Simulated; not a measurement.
# BaThO3 (perovskite): other levels of theory at one geometry, part 2 of 2

Task: rerun one cell of BaThO3 (perovskite) with changes to the functional and spin–orbit coupling, and weigh what each level gives against its time.

unnamed code; DFT at several levels, plane waves, PAW. Earlier steps stand in the parts before.

**5. LDA**

Input file input.yaml:

```yaml
crystal:
  lattice:
    - [4.5928556442, 0.0, 0.0]
    - [0.0, 4.5928556442, 0.0]
    - [0.0, 0.0, 4.5928556442]
  atoms:
    - { symbol: Ba, position: [0.0, 0.0, 0.0] }
    - { symbol: Th, position: [0.5, 0.5, 0.5] }
    - { symbol: O, position: [0.0, 0.5, 0.5] }
    - { symbol: O, position: [0.5, 0.5, 0.0] }
    - { symbol: O, position: [0.5, 0.0, 0.5] }
basis:
  ecutwfc: 420
  ecutrho_ratio: 4
kpoints:
  mp_grid: { grid: [6, 6, 6] }
hamiltonian:
  xc: lda
scf:
  occupations: { method: gaussian, width: 0.05 }
output:
  forces: true
  stress: true
  eigenvalues: true
  populations: true
  hubbard: { sites: [{ species: Th, l: f }] }
```

Launch:

```
$ dft run input.yaml --threads 4 --pin off --max-ram 8192MiB --backend cpu --events-out ev --progress --plain --runs-dir out
```

What it wrote, shortened:

```text
Warning: RAYON_NUM_THREADS=4 ignored (pool sized by the plan → 4); use --threads N
Th: projections on atomic orbitals take those of the free atom [Xe 4f14 5d10] 5f0 6s2 6p6 6d2 7s2, of charge +0.00 (hamiltonian.pseudopotentials.projection_atoms); the dataset's partial waves leave at most 9.8e-5 of an orbital's norm unspanned inside its sphere
[...]
Pseudopotentials: kind: paw
Pseudopotential: Ba, paw, valence charge 10, recommended cutoff 420 eV (normal), Ba.paw
Pseudopotential: Th, paw, valence charge 12, recommended cutoff 420 eV (normal), Th.paw
Pseudopotential: O, paw, valence charge 6, recommended cutoff 420 eV (normal), O.paw
Functional definition: SPW92
[...]
Crystal: 5 atoms, lattice volume = 96.883 Å³
Basis set: ecut = 420 eV, 1863 PW (Γ)
Bands: 25, of which v1, the nominal top of the filled ones, is band 20 counted from 1 (19 counted from 0)
Symmetry: 48 space group operations
[...]
  atom   5  O      0.00000000    -0.00000000     0.00000000
[...]
--- Stress (GPa, compression-positive) ---
       -6.305659       0.000000       0.000000
        0.000000      -6.305659       0.000000
        0.000000       0.000000      -6.305659
  P = ⅓ Tr σ = -6.3057 GPa (-63.057 kbar)
--- Band table (eV; the first three rows and the last of 20) ---
[... band rows left out ...]
[...]
--- Löwdin populations: 5 sites ---
  site symbol       q [e]
     0     Ba      8.1918
     1     Th     11.4128
     2      O      6.6914
     3      O      6.6914
     4      O      6.6914
  spilling = 0.008028 (of n_electrons = 40.000000)
--- Occupation matrices: 1 shell (Löwdin-built; ε = 2.00e-2, provisional) ---
  Th1 f_5F: site group Oh (m-3m)
  Th1 f_5F -      Tr n = 0.4343  λ = 0.002 0.043 0.043 0.043 0.101 0.101 0.101  [xyz 1.00 (A2u 1.00) A2u(1.00) | 3× z(x2-y2) 0.33 (T2u 1.00) T2u(1.00) | 3× z3 0.33 (T1u 1.00) T1u(1.00)]
  Tr n, λ and their labels are of the run-group-symmetrised matrices; stabiliser: 96 of 96 elements of G0×{1,Θ} (closed), max defect 4.2e-16 at τ = 4.2e-3
```

Wall time 0.52 s (4 threads of AMD EPYC 9R45 (Zen 5), shared host); peak memory 0.51 GiB.

This gives: volume 19.377 Å³/atom, pressure -6.31 GPa, mesh gap 2.99 eV.

**6. HSE06**

Changes to input.yaml since step 5:

```diff
@@ -15,5 +15,5 @@
 kpoints:
-  mp_grid: { grid: [6, 6, 6] }
+  mp_grid: { grid: [4, 4, 4] }
 hamiltonian:
-  xc: lda
+  xc: hse06
 scf:
@@ -26 +26,5 @@
   hubbard: { sites: [{ species: Th, l: f }] }
+  write_density: true
+  write_potential: true
+  elf: true
+  volumetric_format: npy
```

Launch:

```
$ dft run input.yaml --threads 4 --pin off --max-ram 8192MiB --backend cpu --events-out ev --progress --plain --runs-dir out
```

What it wrote:

```text
Warning: output.stress: scf.convergence.dr2_threshold = 1e-7 eV (the SCF's general default) is looser than the 5e-10 eV advised for a printed stress (1e-10 eV for each atom of the cell: 5). What an SCF threshold leaves in a stress goes as its square root, and in the free energy as the threshold itself, and one threshold admits the most on a small cell: of the crystals measured, under no hybrid functional and no lock of the moments, on runs that ended without the residual-converged pass, on stresses that held no estimate of that error, the worst erred by over 100 MPa in a component at 1e-7 eV an atom and by under 5 at 1e-10. Set scf.convergence.dr2_threshold to 5e-10 eV or tighter. The threshold is an SCF's pass mark: one that does not reach it within its budget of iterations ends unconverged, or closes short of it on a stop that the run arms, and scf.convergence.dr2_threshold's page says what that costs each kind of run
Warning: output.stress: scf.exx.energy_threshold = 1e-6 eV is looser than the 5e-8 eV advised for a stress under a hybrid functional (1e-8 eV for each atom of the cell: 5). Every SCF of the exchange loop can meet its threshold on dr2 while the loop round them stops early: no threshold on dr2 bounds what that leaves in the stress. Set scf.exx.energy_threshold to 5e-8 eV or tighter. The threshold is the loop's pass mark: a loop that does not reach it within its budget of cycles ends unconverged, and scf.exx.energy_threshold's page has the law
Warning: RAYON_NUM_THREADS=4 ignored (pool sized by the plan → 4); use --threads N
Th: projections on atomic orbitals take those of the free atom [Xe 4f14 5d10] 5f0 6s2 6p6 6d2 7s2, of charge +0.00 (hamiltonian.pseudopotentials.projection_atoms); the dataset's partial waves leave at most 9.8e-5 of an orbital's norm unspanned inside its sphere
[... 5 set-up lines as earlier in the session ...]
Functional definition: HSE06
  parameter a = 0.25
  parameter omega = 0.11/bohr
  exchange = pbe_x - a*pbe_x_sr(omega) + a*exact_x_sr(omega)
  correlation = pbe_c
Crystal: 5 atoms, lattice volume = 96.883 Å³
Basis set: ecut = 420 eV, 1863 PW (Γ), exchange–correlation on 64×64×64 points (8 copies of the dense FFT grid, shifted against one another)
Bands: 25, of which v1, the nominal top of the filled ones, is band 20 counted from 1 (19 counted from 0)
[... 2 set-up lines as earlier in the session ...]
k-points: 10 of 64
[... 4 set-up lines as earlier in the session ...]
PAW frozen core: Ba, regenerated for the run's functional, and the local potential with it (the file was generated under x = pbe(κ = 0.804, μ = 0.2195149727645171), c = pbe(β = 0.06672455060314922))
PAW frozen core: Th, regenerated for the run's functional, and the local potential with it (the file was generated under x = pbe(κ = 0.804, μ = 0.2195149727645171), c = pbe(β = 0.06672455060314922))
PAW frozen core: O, regenerated for the run's functional, and the local potential with it (the file was generated under x = pbe(κ = 0.804, μ = 0.2195149727645171), c = pbe(β = 0.06672455060314922))
PAW one-centre angular grid: Ba, 194 points (default); XC on 64 Gauss nodes
PAW one-centre angular grid: Th, 590 points (default); XC on 64 Gauss nodes
PAW one-centre angular grid: O, 110 points (default); XC on 96 Gauss nodes
[... 2 set-up lines as earlier in the session ...]
Functional: x = pbe(κ = 0.804, μ = 0.2195149727645171), c = pbe(β = 0.06672455060314922), warm-up for x = pbe(κ = 0.804, μ = 0.2195149727645171) + 0.25 (exact − pbe) at short range (hse, ω = 0.20786987370883472 Å⁻¹), c = pbe(β = 0.06672455060314922); HSE06 as pw.x's `hse` composes it (authors' and Libxc's form: `xc: wpbeh`)
SCF iter   1: F=—  HF=-20894.410624 eV  |F-HF|=—  |Δ(HF+E_count)|=         —  Δρ=1.87e-3  dr2=2.17e-3  ethr=1.77e-3  ⟨swp⟩=14.0  Hψ=1532  notcnv=0
preconditioner: auto → none  [insulator: Δε(μ)=3.161 eV  Ē_g=12.829 eV  σ=0.050 eV  W_gap=1.00  n_scr=18 (ndim 8)  ℏωp=22.6 eV  f_vac=0.003  D(μ)=0.00/eV (n_scr^D=0)]
SCF iter   2: F=-20894.415772 eV  HF=-20894.415556 eV  |F-HF|=2.16e-4  |Δ(HF+E_count)|=   4.93e-3  Δρ=9.41e-4  dr2=4.40e-4  ethr=5.43e-6  ⟨swp⟩=11.1  Hψ=1213  notcnv=3  defer=16
SCF 1 stopped early in 2 iterations: F = -20894.415772 eV  dr2 = 4.40e-4
Initial density: handed on by an earlier stage of this run
Initial wavefunctions: those handed on with the density
Functional: x = pbe(κ = 0.804, μ = 0.2195149727645171) + 0.25 (exact − pbe) at short range (hse, ω = 0.20786987370883472 Å⁻¹), c = pbe(β = 0.06672455060314922); HSE06 as pw.x's `hse` composes it (authors' and Libxc's form: `xc: wpbeh`)
Exchange kernel: α = 0.2500, screened, ω = 0.2079 Å⁻¹, Wigner–Seitz truncation, v(0) = 1043.1536 eV·Å³, q-mesh 4×4×4, nearest image of the exchange supercell L = 18.37 Å, pair-density grid 24×24×24, without the augmentation charges, whose exchange is taken in its separable form by FFT convolution over the k-point mesh (sized by the pseudopotential files, 32×32×32 at the most), smooth part of the exact exchange by density-matrix convolution
Frozen-core exchange: fock
SCF iter   1: F=—  HF=-20901.048505 eV  |F-HF|=—  |Δ(HF+E_count)|=         —  Δρ=1.07e-2  dr2=1.98e-1  ethr=1.10e-5  ⟨swp⟩=13.9  Hψ=1563  notcnv=1
preconditioner: auto → none  [insulator: Δε(μ)=4.623 eV  Ē_g=14.998 eV  σ=0.050 eV  W_gap=1.00  n_scr=18 (ndim 8)  ℏωp=22.6 eV  f_vac=0.004  D(μ)=0.00/eV (n_scr^D=0)]
SCF iter   2: F=—  HF=-20901.004480 eV  |F-HF|=—  |Δ(HF+E_count)|=   4.40e-2  Δρ=1.04e-2  dr2=8.12e-2  ethr=1.10e-5  ⟨swp⟩=9.7  Hψ=1290  notcnv=0  defer=5
SCF iter   3: F=—  HF=-20900.987149 eV  |F-HF|=—  |Δ(HF+E_count)|=   1.73e-2  Δρ=2.22e-3  dr2=5.28e-3  ethr=1.10e-5  ⟨swp⟩=6.3  Hψ=925  notcnv=0  defer=2
SCF iter   4: F=—  HF=-20901.008863 eV  |F-HF|=—  |Δ(HF+E_count)|=   2.17e-2  Δρ=1.43e-3  dr2=2.94e-3  ethr=8.52e-6  ⟨swp⟩=6.3  Hψ=888  notcnv=0
iter 5 solved again at ethr=2.02e-7 eV; its pass at ethr=7.24e-6 eV (dr2=8.06e-5 eV) is discarded
SCF iter   5: F=—  HF=-20901.008009 eV  |F-HF|=—  |Δ(HF+E_count)|=   8.54e-4  Δρ=2.93e-4  dr2=8.06e-5  ethr=2.02e-7  ⟨swp⟩=4.8  Hψ=1265  notcnv=0
eigensolver tolerance schedule: the retry pair's looser diagonalisation over-reported the residual by 0.35 of it (diagonalisation noise at 0.36 of the residual, at the tolerance the schedule requests for it); recorded, not acted on — ethr = c·dr2/N_el stays at c = 1.0e-1
SCF iter   6: F=-20901.008297 eV  HF=-20901.008302 eV  |F-HF|=4.62e-6  |Δ(HF+E_count)|=   2.93e-4  Δρ=9.25e-5  dr2=7.20e-6  ethr=1.49e-7  ⟨swp⟩=5.5  Hψ=787  notcnv=0  defer=5
SCF 2 stopped early in 6 iterations: F = -20901.008297 eV  dr2 = 7.20e-6
hybrid outer 1: dexx = +2.541e-2 eV, tail = 5.03e-5 eV
Exchange kernel: α = 0.2500, screened, ω = 0.2079 Å⁻¹, Wigner–Seitz truncation, v(0) = 1043.1536 eV·Å³, q-mesh 4×4×4, nearest image of the exchange supercell L = 18.37 Å, pair-density grid 24×24×24, without the augmentation charges, whose exchange is taken in its separable form by FFT convolution over the k-point mesh (sized by the pseudopotential files, 32×32×32 at the most), smooth part of the exact exchange by density-matrix convolution
Frozen-core exchange: fock
SCF iter   1: F=—  HF=-20901.007873 eV  |F-HF|=—  |Δ(HF+E_count)|=         —  Δρ=4.65e-5  dr2=1.84e-6  ethr=6.29e-7  ⟨swp⟩=9.1  Hψ=764  notcnv=0
preconditioner: auto → none  [insulator: Δε(μ)=4.610 eV  Ē_g=14.871 eV  σ=0.050 eV  W_gap=1.00  n_scr=18 (ndim 8)  ℏωp=22.6 eV  f_vac=0.007  D(μ)=0.00/eV (n_scr^D=0)]
SCF iter   2: F=—  HF=-20901.007874 eV  |F-HF|=—  |Δ(HF+E_count)|=   1.28e-6  Δρ=2.11e-5  dr2=5.55e-7  ethr=4.26e-9  ⟨swp⟩=5.2  Hψ=812  notcnv=0
SCF iter   3: F=—  HF=-20901.007875 eV  |F-HF|=—  |Δ(HF+E_count)|=   2.14e-7  Δρ=2.74e-5  dr2=1.16e-6  ethr=1.04e-9  ⟨swp⟩=4.9  Hψ=774  notcnv=0  recentre
SCF iter   4: F=—  HF=-20901.007874 eV  |F-HF|=—  |Δ(HF+E_count)|=   3.35e-7  Δρ=5.43e-6  dr2=1.04e-7  ethr=1.04e-9  ⟨swp⟩=4.2  Hψ=665  notcnv=0
SCF iter   5: F=—  HF=-20901.007876 eV  |F-HF|=—  |Δ(HF+E_count)|=   1.24e-6  Δρ=1.58e-5  dr2=2.85e-7  ethr=3.84e-11  ⟨swp⟩=8.1  Hψ=1213  notcnv=0  defer=21
SCF iter   6: F=-20901.007875 eV  HF=-20901.007875 eV  |F-HF|=1.52e-9  |Δ(HF+E_count)|=   8.53e-8  Δρ=1.73e-6  dr2=3.38e-9  ethr=3.84e-11  ⟨swp⟩=6.2  Hψ=936  notcnv=0  defer=5
SCF 3 converged in 6 iterations: F = -20901.007875 eV  dr2 = 3.38e-9
  Residual-converged pass: ⟨swp⟩=2.9  Hψ=597  notcnv=0  max |occ|·‖R‖ = 2.4e-6 eV (tolerance 2.4e-6 eV)  dr2=3.38e-9  dr2_onsite=4.32e-10  max |Δocc| = 0.0e0
hybrid outer 2: dexx = +1.316e-6 eV, tail = 1.66e-8 eV, Δε = 3.96e-3 eV (about 8.47e-5 eV left of the loop's levels)
hybrid SCF converged: 2 outer / 12 inner (+2 warm-up), last move |dexx| = 1.32e-6 eV, tail = 1.66e-8 eV
Stability not checked: this state was not tested for a lower state beside it, because the functional holds exact exchange (a hybrid, or Hartree-Fock), whose exchange loop this test does not read (fock_operator; see scf.lower_state_search)
Free energy (F): -20901.007875 eV
Frozen-core exchange: fock
Harris-Foulkes:  -20901.007875 eV  (|F-HF|=1.52e-9)
Internal energy: -20901.007875 eV  (E = F + TS)
E sigma→0 (E₀):  -20901.007875 eV
Fermi energy:    10.317151 eV
--- Per-component energies (eV) ---
  E_band       = -118.510779
  E_kinetic    = 925.550526
  E_local      = -1826.978644  (includes V_loc(G=0)·N_el)
  E_nonlocal   = 352.986430
  E_hartree    = 641.996344
  E_xc         = -623.468247
  E_vxc        = -479.589317  (∫ρ·V_xc dr)
  E_exx        = -100.067286  (= α·E_x^exact, valence–valence)
  E_paw        = -17812.273705  (= ΣΔE_a)
  E_vpaw       = -174.346097  (= ΣTr[D̂ρ^β])
  E_aug_tail   = 0.007220  (compensation charges beyond the density's cutoff)
  E_ewald      = -2458.282194
  E_core_change = -0.478319  (= ΣΔE_core)
  E_smearing   = -0.000000  (= −TS)
  E_closure    = -0.000000  (closes the sum)
  Σ components = -20901.007875   (vs F -20901.007875, Δ=3.64e-12)
--- Forces (eV/Å), atoms counted from 1 ---
  atom   1  Ba    -0.00000000     0.00000000    -0.00000000
  atom   2  Th     0.00000000    -0.00000000     0.00000000
  atom   3  O      0.00000000     0.00000000     0.00000000
  atom   4  O     -0.00000000    -0.00000000     0.00000000
  atom   5  O     -0.00000000    -0.00000000     0.00000000
  max |Σ_I F_I| component: 1.74e-29 eV/Å
--- Stress (GPa, compression-positive) ---
       -2.163253       0.000000      -0.000000
        0.000000      -2.163253       0.000000
        0.000000       0.000000      -2.163253
  P = ⅓ Tr σ = -2.1633 GPa (-21.633 kbar)
--- Band table (eV; the first three rows and the last of 10) ---
  k-point 0: bands = ["-30.1125", "-20.4898", "-9.8048", "-9.8048", "-9.6361", "-7.7577", "-7.7577", "-7.7577", "-4.4781", "-4.4781", "-4.4781", "6.3739", "6.3739", "6.3739", "6.3789", "6.3789", "6.3789", "8.0119", "8.0119", "8.0119", "12.6218", "12.7536", "12.7536", "13.1681", "13.1681"]
  k-point 1: bands = ["-30.1055", "-20.4848", "-10.8213", "-9.7998", "-9.7350", "-7.7269", "-7.7269", "-5.9967", "-4.4880", "-4.4880", "-4.4506", "5.8043", "6.1474", "6.1672", "6.1672", "6.2481", "6.2481", "6.6863", "7.9223", "7.9223", "13.3388", "13.4032", "13.4678", "13.8271", "14.0400"]
  k-point 2: bands = ["-30.0984", "-20.4798", "-11.4117", "-9.7948", "-9.7818", "-7.6956", "-7.6956", "-4.4987", "-4.4987", "-4.4735", "-4.4628", "4.5380", "5.9444", "5.9987", "5.9987", "6.0309", "6.0984", "6.0984", "7.8518", "7.8518", "14.0429", "14.1320", "14.2224", "14.3776", "15.3972"]
  k-point 9: bands = ["-30.0706", "-20.4555", "-11.3985", "-11.3985", "-11.3985", "-4.7192", "-4.7192", "-4.7192", "-4.3912", "-4.3912", "-4.3912", "4.2642", "4.2642", "5.0200", "5.0200", "5.0200", "5.1653", "7.3687", "7.3687", "7.3687", "13.5945", "13.5945", "13.5945", "14.8858", "15.8792"]
--- Löwdin populations: 5 sites ---
  site symbol       q [e]
     0     Ba      8.1698
     1     Th     11.1705
     2      O      6.7868
     3      O      6.7868
     4      O      6.7868
  spilling = 0.007483 (of n_electrons = 40.000000)
--- Occupation matrices: 1 shell (Löwdin-built; ε = 2.00e-2, provisional) ---
  Th1 f_5F: site group Oh (m-3m)
  Th1 f_5F -      Tr n = 0.3770  λ = 0.002 0.037 0.037 0.037 0.088 0.088 0.088  [xyz 1.00 (A2u 1.00) A2u(1.00) | 3× z(x2-y2) 0.33 (T2u 1.00) T2u(1.00) | 3× z3 0.33 (T1u 1.00) T1u(1.00)]
  Tr n, λ and their labels are of the run-group-symmetrised matrices; stabiliser: 96 of 96 elements of G0×{1,Θ} (closed), max defect 3.9e-16 at τ = 4.2e-3
```

It took 9.7 s on 4 threads of AMD EPYC 9R45 (Zen 5), shared host; peak memory 1.8 GiB.

Read off: volume 19.377 Å³/atom, pressure -2.16 GPa, mesh gap 4.61 eV.

Density in a lattice plane of the grid's cell (edges 4.59 and 4.59 Å, at 0.500 of the third edge), which holds Th and O.

Values in e/Å³, 12 rows by 12 columns:
```
0.02 0.03 0.05 0.15 0.61 2.52 4.46 2.52 0.61 0.15 0.05 0.03
0.05 0.05 0.05 0.10 0.28 0.73 1.08 0.73 0.28 0.10 0.05 0.05
0.18 0.15 0.10 0.11 0.24 0.51 0.66 0.51 0.24 0.11 0.10 0.15
0.91 0.61 0.28 0.24 0.66 1.25 1.38 1.25 0.66 0.24 0.28 0.61
4.35 2.52 0.73 0.51 1.25 1.43 1.04 1.43 1.25 0.51 0.73 2.52
7.14 4.46 1.08 0.66 1.38 1.04 0.57 1.04 1.38 0.66 1.08 4.46
4.35 2.52 0.73 0.51 1.25 1.43 1.04 1.43 1.25 0.51 0.73 2.52
0.91 0.61 0.28 0.24 0.66 1.25 1.38 1.25 0.66 0.24 0.28 0.61
0.18 0.15 0.10 0.11 0.24 0.51 0.66 0.51 0.24 0.11 0.10 0.15
0.05 0.05 0.05 0.10 0.28 0.73 1.08 0.73 0.28 0.10 0.05 0.05
0.02 0.03 0.05 0.15 0.61 2.52 4.46 2.52 0.61 0.15 0.05 0.03
0.01 0.02 0.05 0.18 0.91 4.35 7.14 4.35 0.91 0.18 0.05 0.02
```
Columns run along the first of these edges and rows up along the second, over one cell in 12 and 12 even steps from the bottom left corner. Atoms in the plane (fractional): Th at (0.50, 0.50), O at (0.00, 0.50), O at (0.50, 0.00).

ELF in the same plane.

Values, 12 rows by 12 columns:
```
0.01 0.02 0.08 0.43 0.74 0.81 0.76 0.81 0.74 0.43 0.08 0.02
0.13 0.08 0.05 0.13 0.38 0.58 0.66 0.58 0.38 0.13 0.05 0.08
0.54 0.43 0.13 0.06 0.15 0.29 0.36 0.29 0.15 0.06 0.13 0.43
0.78 0.74 0.38 0.15 0.60 0.76 0.72 0.76 0.60 0.15 0.38 0.74
0.69 0.81 0.58 0.29 0.76 0.58 0.21 0.58 0.76 0.29 0.58 0.81
0.33 0.76 0.66 0.36 0.72 0.21 0.00 0.21 0.72 0.36 0.66 0.76
0.69 0.81 0.58 0.29 0.76 0.58 0.21 0.58 0.76 0.29 0.58 0.81
0.78 0.74 0.38 0.15 0.60 0.76 0.72 0.76 0.60 0.15 0.38 0.74
0.54 0.43 0.13 0.06 0.15 0.29 0.36 0.29 0.15 0.06 0.13 0.43
0.13 0.08 0.05 0.13 0.38 0.58 0.66 0.58 0.38 0.13 0.05 0.08
0.01 0.02 0.08 0.43 0.74 0.81 0.76 0.81 0.74 0.43 0.08 0.02
0.01 0.01 0.13 0.54 0.78 0.69 0.33 0.69 0.78 0.54 0.13 0.01
```
Columns run along the first of these edges and rows up along the second, over one cell in 12 and 12 even steps from the bottom left corner. Atoms in the plane (fractional): Th at (0.50, 0.50), O at (0.00, 0.50), O at (0.50, 0.00).

Both are smooth fields of the valence electrons: close to the nuclei they are not physical.

Maxima of ELF outside the ion cores: 0.83 in the shell around O, 0.6 Å from O.

**7. The ladder**

This closing draws on all 2 parts.

| level | mesh | gap on the mesh (eV) | gap less HSE06's (eV) | pressure (GPa) | time |
| --- | --- | --- | --- | --- | --- |
| PBE | 6×6×6 | 3.21 | -1.40 | 0.0 | 6.3 s* |
| LDA | 6×6×6 | 2.99 | -1.62 | -6.3 | 0.52 s |
| PBEsol | 6×6×6 | 3.04 | -1.57 | -3.7 | 0.54 s |
| PBE+SOC | 6×6×6 | 2.70 | -1.91 | -0.2 | 2.5 s* |
| r²SCAN | 6×6×6 | 3.74 | -0.87 | -1.4 | 1.2 s |
| HSE06 | 4×4×4 | 4.61 | 0 | -2.2 | 9.7 s |

Times are on 4 threads of AMD EPYC 9R45 (Zen 5), shared host. * Includes bands or densities of states.

The pressure runs from -6.3 GPa (LDA) to 0.0 GPa (PBE); a negative pressure means that level wants a smaller cell, a positive one a larger cell. The gap is widest with HSE06 (4.61 eV) and narrowest with PBE+SOC (2.70 eV). Spin–orbit coupling alone moves the gap by -0.51 eV. Taking HSE06 as the top rung, r²SCAN comes nearest in gap (-0.87 eV) at 4 s of CPU time against 31 s; the meshes differ, and the hybrid has no spin–orbit coupling. Total energies of different levels have different zeros and can't be compared.
